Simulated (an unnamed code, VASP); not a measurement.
Given: the input of a run of the unnamed code on CuO.

Contents of input.yaml:

```yaml
crystal:
  lattice:
    - [2.6026133318, 0.0, 0.0]
    - [0.0, 2.6026133318, 0.0]
    - [0.0, 0.0, 2.6026133318]
  atoms:
    - { symbol: Cu, position: [0.0, 0.0, 0.0] }
    - { symbol: O, position: [0.5, 0.5, 0.5] }
kpoints:
  mp_grid: { grid: [10, 10, 10] }
scf:
  occupations: { method: fermi_dirac, width: 0.05 }
hamiltonian:
  xc: pbe
  pseudopotentials: { kind: all_electron, lapw: { basis_error: 0.0005 } }
output:
  forces: true
  stress: true
  eigenvalues: true
```

Potentials or basis: all-electron LAPW, scalar-relativistic.

Command:

```sh
$ dft run input.yaml --threads 1 --pin off --max-ram 3072MiB --backend cpu --events-out ev --progress --plain --runs-dir out
```

Problem. Translate it to VASP 6.6.1. Potentials there: VASP PAW PBE potentials, release 64 (Cu, O).

Solution. As run (the cutoff follows the program's own potentials):

The input INCAR:

```
SYSTEM = CuO
PREC = Accurate
ENCUT = 520
EDIFF = 1E-6
ISMEAR = -1
SIGMA = 0.05
LREAL = .False.
LASPH = .True.
NELM = 80
ALGO = Normal
ISIF = 2
LWAVE = .False.
LCHARG = .False.
GGA = PE
NBANDS = 16
```

Contents of KPOINTS:

```
regular mesh
0
Gamma
  10 10 10
  0 0 0
```

POSCAR

```
CuO
1.0
    2.6026133318      0.0000000000      0.0000000000
    0.0000000000      2.6026133318      0.0000000000
    0.0000000000      0.0000000000      2.6026133318
Cu O
1 1
Direct
    0.0000000000      0.0000000000      0.0000000000
    0.5000000000      0.5000000000      0.5000000000
```

Potentials or basis: VASP PAW PBE potentials, release 64 (Cu, O).

Command:

```bash
$ cat potpaw_PBE.64/Cu/POTCAR potpaw_PBE.64/O/POTCAR > POTCAR
$ mpirun -np 1 vasp_std > vasp.out
```

Both were run:

|  | VASP | unnamed code | unnamed code less VASP |
| --- | --- | --- | --- |
| gap on the k mesh at the Fermi level (eV) | none | none | - |
| pressure (GPa) | 7.3 | 7.1 | -0.15 |

A gap of «none» marks a metal or a gap that the smearing closes. The unnamed code ran all-electron here, so the differences hold the error of VASP's frozen core and of both bases.

Caveats: an odd number of electrons without spin polarisation forces a metal; a magnetic or distorted state may lie lower; the run has no spin polarisation; semilocal functionals often make such compounds metallic where correlation or magnetic order opens a gap, which also shifts bond lengths.

Run times:

|  | unnamed code | VASP |
| --- | --- | --- |
| wall time | 7 s | not given |
| run on | 1 thread | 1 core |
| processor | AMD EPYC 7R43 (Zen 3) | Intel Xeon Platinum 8488C (Sapphire Rapids) |
| launch command | `dft run input.yaml --threads 1 --pin off --max-ram 3072MiB --backend cpu --events-out ev --progress --plain --runs-dir out` | `mpirun -np 1 vasp_std > vasp.out` |

Each run was timed once on a shared host, so it is rough. A run may also have computed things that aren't shown. The unnamed code was a development build. These times show the scale of the cost.
